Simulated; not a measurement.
Method: PBE, no spin polarisation; PAW, plane waves to 420 eV, 6×6×6 Γ-centred mesh, gaussian occupations (width 0.0645 eV), atoms fixed.

Computed maps in the lattice plane spanned by a (left to right, 5.44 Å, 16 points from zero) and b (bottom to top, 5.44 Å, 16 points from zero), 60° apart, at height 0.775 along c. The fields are smooth PAW ones with compensation charges, not the true ones near nuclei.

Valence density. Digits on a logarithmic scale: 0 up to 0.03 e/Å³, each further digit a factor of 1.6, 9 from 1.3 e/Å³ up:
```
4431001589999644
4443100369999744
5676420146999744
5899852113577543
4899985212334322
3699997422211111
1479998522211000
0147997521122210
0013565321134542
4100122200146886
7400000000147999
9630000000136999
9841000222125899
9952002455433699
8752002589864457
5542002699996445
```

ELF. Ten even steps from '0' (0.00) to '9' (0.82):
```
0000000698589300
0111000289879600
1577510038999710
3899961001688610
3997995000024310
2896698200000000
0599899400000000
0059999500000000
0004787400013552
5000233100037998
9500000000048999
9840000000028977
9961000221004985
9972002677400599
9862003799961037
2321002799996001
```

Q: The cell is CaTiF$_{6}$. Which atoms lie within 0.2 Å of this plane, and where (fractions of a and b)?

A: F at (0.22, 0.63), F at (0.93, 0.22), F at (0.63, 0.93). The whole cell:
```
CELL_PARAMETERS angstrom
2.71877 4.70904 0.00000
-2.71877 4.70904 0.00000
0.00000 -3.13936 4.80744
ATOMIC_POSITIONS crystal
Ti 0.00000 0.00000 0.00000
Ca 0.50000 0.50000 0.50000
F 0.22000 0.63000 0.77500
F 0.92500 0.22000 0.77500
F 0.63000 0.92500 0.77500
F 0.78000 0.37000 0.22500
F 0.07500 0.78000 0.22500
F 0.37000 0.07500 0.22500
```

Origin: a known structure type with other elements, at an estimated volume, so it need not be a known compound.

The run behind this (8 atoms in its input) took 83 s of wall time on one thread (processor not recorded). The program was a development build.
